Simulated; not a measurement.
# Calculated Sr-87 nuclear quadrupole resonance for Sr2Bi2Se3O2

Cell: a structure deposited in the COD whose atoms were relaxed with PBE, the cell held.

Space group C2/m (No. 12); a = 13.4373, b = 4.0848, c = 9.4995 Å, β = 122.86°.

```
site  Wyckoff  site symmetry       x       y       z
  Sr       4i              m  0.1068  0.0000  0.8979
  Bi       4i              m  0.3087  0.0000  0.3666
 Se9       2c            2/m  0.0000  0.0000  0.5000
Se11       4i              m  0.3743  0.0000  0.7825
   O       4i              m  0.6875  0.0000  0.8527
```

One atom of each set is listed; the run and its k-mesh use a cell of 18 atoms with edges of 9.50, 4.08, 13.44 Å.

All values are calculated (DFT, r2SCAN, plane waves and PAW, scalar-relativistic, 500 eV cutoff, Γ-centred 3×6×2 k-points, Fermi–Dirac smearing 0.02 eV), not measured.

Sr-87: I = 9/2, Q = 305.0 mb (year-2017 value). Static lattice, zero field.

(1) The simulated lines lie at 3.43, 3.93, 5.29, 7.25, 7.35 MHz. What are |C_Q|, η and |V_zz| at Sr?

Answers

(1) For I = 9/2 and η = 0 the lines are |C_Q|/24 times 1, 2, 3 and 4; η shifts the lowest up most. At large η the states mix, and weaker lines appear at sums of the main ones; lines under 5 % of the strongest are left out. Here |C_Q| = 44.3 MHz, η = 0.47 and |V_zz| = 6.01 × 10²¹ V/m². The calculation gives V_zz positive; the lines don't show the sign. The site has 3 O at 2.46–2.48 Å, 5 Se at 3.23–3.55 Å; also 2 Sr at 3.83 Å.

The largest force is 0.4 eV/Å, so the atoms aren't at the calculated equilibrium and relaxing them would move these values. Without spin–orbit coupling (the program notes it for Sr) the gradients can shift by some per cent, and by up to a factor of two, as the program warns.

Hardware: 1 thread of AMD EPYC 9B45 (Zen 5) (x86_64; 8 cores open to the job, memory cap 3.0 GiB, no GPU), a shared host with a load of 0.1 a core. Wall time 52 s, CPU time 52 s, peak memory 2 GiB.
